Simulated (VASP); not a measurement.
# Si: gap at finite temperature by one special displaced supercell

Si, Fd-3m (no. 227), 2 atoms in the cell. PBE, special (one-shot) thermal displacements in a supercell; PAW potentials Si (PBE set).

Variation: one-shot structures of the same supercell; Supercell: 3 × 3 × 3.

## Input

INCAR.step1:
```
SYSTEM = Si
PREC = Accurate ; ENCUT = 300
EDIFF = 1E-8 ; LREAL = .FALSE.
LASPH = .TRUE. ; LWAVE = .FALSE.
LCHARG = .FALSE. ; ALGO = Normal
NELM = 100 ; ISMEAR = 0
SIGMA = 0.01 ; EFERMI = MIDGAP
GGA = PE ; IBRION = 2
ISIF = 3 ; NSW = 60
EDIFFG = -0.001
```

INCAR.step2:
```
PREC     = Accurate       # precision mode
ENCUT    = 300            # plane-wave cutoff, eV
EDIFF    = 1E-7           # SCF threshold, eV
LREAL    = False          # projectors in reciprocal space
LASPH    = True           # aspherical terms in the spheres
LWAVE    = False          # write WAVECAR
LCHARG   = False          # write CHGCAR
ALGO     = Normal         # electronic algorithm
NELM     = 100            # most SCF steps
ISMEAR   = 0              # smearing method
SIGMA    = 0.01           # smearing width, eV
EFERMI   = MIDGAP       
GGA      = PE             # functional
IBRION   = 6              # ionic algorithm
NFREE    = 2            
POTIM    = 0.015          # step
NSW      = 1              # ionic steps
PHON_LMC = True         
PHON_NSTRUCT= 0            
PHON_NTLIST= 5            
PHON_TLIST= 0.0 150.0 300.0 450.0 600.0
KPAR     = 2             
```

INCAR.step3:
```
PREC     = Normal         # precision mode
ENCUT    = 300            # plane-wave cutoff, eV
EDIFF    = 1E-6           # SCF threshold, eV
LREAL    = Auto         
LASPH    = True           # aspherical terms in the spheres
LWAVE    = False          # write WAVECAR
LCHARG   = False          # write CHGCAR
ALGO     = Normal         # electronic algorithm
NELM     = 100            # most SCF steps
ISMEAR   = 0              # smearing method
SIGMA    = 0.01           # smearing width, eV
EFERMI   = MIDGAP       
GGA      = PE             # functional
NCORE    = 2            
NBANDS   = 132            # bands
```

KPOINTS.step1:
```
k-points
0
Gamma
  10 10 10
```

KPOINTS.step2:
```
Automatic mesh
0
Gamma
  2 2 2
  0 0 0
```

POSCAR.step1:
```
Si
1.0
    0.0000000000      2.7218511865      2.7218511865
    2.7218511865      0.0000000000      2.7218511865
    2.7218511865      2.7218511865      0.0000000000
Si
2
Direct
    0.5000000000      0.5000000000      0.5000000000
    0.7500000000      0.7500000000      0.7500000000
```

POSCAR.step2:
```
Si
 1.0000000000000000
     0.0000000000000000    8.1993077862449724    8.1993077862449724
     8.1993077862449724    0.0000000000000000    8.1993077862449724
     8.1993077862449724    8.1993077862449724    0.0000000000000000
 Si
  54
Direct
  0.1666666666666667  0.1666666666666667  0.1666666666666667
  0.1666666666666667  0.1666666666666667  0.4999999999999999
  0.1666666666666667  0.1666666666666667  0.8333333333333334
  0.1666666666666666  0.4999999999999998  0.1666666666666667
  0.1666666666666668  0.5000000000000000  0.4999999999999998
  0.1666666666666667  0.5000000000000000  0.8333333333333334
  0.1666666666666667  0.8333333333333334  0.1666666666666667
  0.1666666666666665  0.8333333333333334  0.5000000000000000
  0.1666666666666667  0.8333333333333334  0.8333333333333334
  0.4999999999999998  0.1666666666666666  0.1666666666666667
  0.5000000000000000  0.1666666666666668  0.4999999999999998
  0.5000000000000000  0.1666666666666667  0.8333333333333334
  0.4999999999999999  0.4999999999999999  0.1666666666666667
  0.4999999999999999  0.4999999999999999  0.4999999999999999
  0.4999999999999999  0.4999999999999999  0.8333333333333335
  0.4999999999999999  0.8333333333333334  0.1666666666666667
  0.4999999999999998  0.8333333333333334  0.5000000000000000
  0.5000000000000000  0.8333333333333334  0.8333333333333334
  0.8333333333333334  0.1666666666666667  0.1666666666666667
  0.8333333333333334  0.1666666666666665  0.5000000000000000
  0.8333333333333334  0.1666666666666667  0.8333333333333334
  0.8333333333333334  0.4999999999999999  0.1666666666666667
  0.8333333333333334  0.4999999999999998  0.5000000000000000
  0.8333333333333334  0.5000000000000000  0.8333333333333334
  0.8333333333333334  0.8333333333333334  0.1666666666666667
  0.8333333333333334  0.8333333333333334  0.5000000000000000
  0.8333333333333334  0.8333333333333334  0.8333333333333334
  0.2500000000000000  0.2500000000000000  0.2500000000000000
  0.2500000000000000  0.2500000000000000  0.5833333333333334
  0.2500000000000000  0.2500000000000000  0.9166666666666666
  0.2500000000000000  0.5833333333333334  0.2500000000000000
  0.2500000000000000  0.5833333333333334  0.5833333333333334
  0.2500000000000000  0.5833333333333334  0.9166666666666666
  0.2500000000000000  0.9166666666666666  0.2500000000000000
  0.2500000000000000  0.9166666666666666  0.5833333333333334
  0.2500000000000000  0.9166666666666666  0.9166666666666666
  0.5833333333333334  0.2500000000000000  0.2500000000000000
  0.5833333333333334  0.2500000000000000  0.5833333333333334
  0.5833333333333334  0.2500000000000000  0.9166666666666666
  0.5833333333333334  0.5833333333333334  0.2500000000000000
  0.5833333333333334  0.5833333333333334  0.5833333333333334
  0.5833333333333334  0.5833333333333334  0.9166666666666666
  0.5833333333333334  0.9166666666666666  0.2500000000000000
  0.5833333333333334  0.9166666666666666  0.5833333333333334
  0.5833333333333334  0.9166666666666666  0.9166666666666666
  0.9166666666666666  0.2500000000000000  0.2500000000000000
  0.9166666666666666  0.2500000000000000  0.5833333333333334
  0.9166666666666666  0.2500000000000000  0.9166666666666666
  0.9166666666666666  0.5833333333333334  0.2500000000000000
  0.9166666666666666  0.5833333333333334  0.5833333333333334
  0.9166666666666666  0.5833333333333334  0.9166666666666666
  0.9166666666666666  0.9166666666666666  0.2500000000000000
  0.9166666666666666  0.9166666666666666  0.5833333333333334
  0.9166666666666666  0.9166666666666666  0.9166666666666666
```

Commands (each step's output is kept before the next begins; the step before writes the POSCAR.T files):
```
cat potpaw_PBE.64/Si/POTCAR > POTCAR
cp INCAR.step1 INCAR
cp KPOINTS.step1 KPOINTS
cp POSCAR.step1 POSCAR
mpirun -np 8 vasp_std > vasp.out
cp CONTCAR POSCAR
cp INCAR.step2 INCAR
cp KPOINTS.step2 KPOINTS
cp POSCAR.step2 POSCAR
mpirun -np 8 vasp_std > vasp.out
cp INCAR.step3 INCAR
mpirun -np 8 vasp_std > vasp.out
cp POSCAR.T=0. POSCAR
mpirun -np 8 vasp_std > vasp.out
cp POSCAR.T=150. POSCAR
mpirun -np 8 vasp_std > vasp.out
cp POSCAR.T=300. POSCAR
mpirun -np 8 vasp_std > vasp.out
cp POSCAR.T=450. POSCAR
mpirun -np 8 vasp_std > vasp.out
cp POSCAR.T=600. POSCAR
mpirun -np 8 vasp_std > vasp.out
```

## Result

- Zero-point change of the gap (meV): -61
- Gap with the atoms at rest (eV): 0.757
- Atoms: 54

Gap at the supercell's Gamma point:

| T (K) | averaged edges (eV) | extreme levels (eV) | change (meV) |
|---|---|---|---|
| 0 | 0.696 | 0.552 | -60.9 |
| 150 | 0.694 | 0.544 | -63.5 |
| 300 | 0.676 | 0.507 | -80.5 |
| 450 | 0.652 | 0.458 | -104.8 |
| 600 | 0.625 | 0.406 | -131.5 |

Limits: The shift is that of supercells of 54 atoms and isn't converged in their size; the gap is that between states which the supercell folds onto Gamma, and can miss the true band edges.

VASP 6.6.1 took 338 s on 8 cores (Intel Xeon 6975P-C (Granite Rapids)), a shared host.
